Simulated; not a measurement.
**InBAs2 (ordering on zincblende): the band gap by level of theory**

All numbers come from an electronic-structure code. Note: simulated data, non-magnetic, for a generated structure that need not be the stable one.

The cell is InBAs2, ordered on the zincblende lattice (Cm) with 8 atoms a cell; cell and atoms were relaxed with r2SCAN. It is monoclinic, Cm (No. 8); conventional cell a = 12.513 Å, b = 3.771 Å, c = 6.881 Å, β = 98.3°, 20.08 Å³ an atom. B is surrounded by 4 As at 2.11–2.20 Å; In is surrounded by 4 As at 2.58–2.64 Å; B is surrounded by 4 As at 2.07–2.22 Å; In is surrounded by 4 As at 2.57–2.63 Å; As is surrounded by 2 B at 2.20 Å and 2 In at 2.61–2.64 Å; As is surrounded by 2 B at 2.11 Å and 2 In at 2.58 Å; As is surrounded by 3 B at 2.12–2.22 Å and 1 In at 2.63 Å; As is surrounded by 1 B at 2.07 Å and 3 In at 2.57–2.58 Å.

```
B In As
1.0
     6.25589   -1.88546    0.06912
     6.25589    1.88546    0.06912
    -1.06600    0.00000    6.79833
B In As
2 2 4
Cartesian
  -0.0334 0.0000 -0.1869
  2.3902 0.0000 5.2624
  5.8040 0.0000 3.4937
  9.0640 0.0000 1.7346
  6.5678 0.0000 0.9692
  0.2954 0.0000 5.0261
  9.3506 0.0000 6.2764
  3.2272 0.0000 3.3676
```

Band edges at fixed r2SCAN geometry:

| level | k mesh | gap (eV) | kind | edges | least direct gap (eV) | rough cost |
| --- | --- | --- | --- | --- | --- | --- |
| PBE | 8×8×4 | none (overlap 0.05) | – | – | – | 2 core-minutes |
| PBE+SOC | 8×8×4 | none (overlap 0.05) | – | – | – | 12 core-minutes |
| r2SCAN | 8×8×4 | 0.15 | direct | Γ | 0.15 | 3 core-minutes |
| HSE06 | 4×4×2 | 0.56 | direct | Γ | 0.56 | 11 core-minutes |

All runs use a smearing of 0.02 eV.
Wave cutoffs: 420 eV, 500 eV (r2SCAN).
Points off the special ones are mesh points or PBE's searched band edges, reused at the other levels.
Costs come from shared machines and give only the order; PBE's includes the band path. The runs had 4 threads of Arm Neoverse V1 (shared host).

HSE06 gives a direct gap of 0.56 eV at Γ. With PBE+SOC the bands overlap by 0.05 eV (counted from 1, band 92 peaks at Γ–M₂ (0.10 of the way from Γ) and band 93 bottoms out at Y₂–Γ (0.75 of the way from Y₂)): no gap. With so small a gap spin-orbit coupling can invert the bands, which the size of the gap doesn't show: the edges may have crossed and parted again.

The levels disagree on the kind of gap: direct with r2SCAN, HSE06; no gap with PBE, PBE+SOC.

Only the levels marked +SOC include spin-orbit coupling.

Gaps or overlaps of about a tenth of an eV are at the limit of these meshes: between the points read a gap can be smaller or closed.

The meshes of the hybrids are coarse, so their gaps aren't converged to the digits shown.
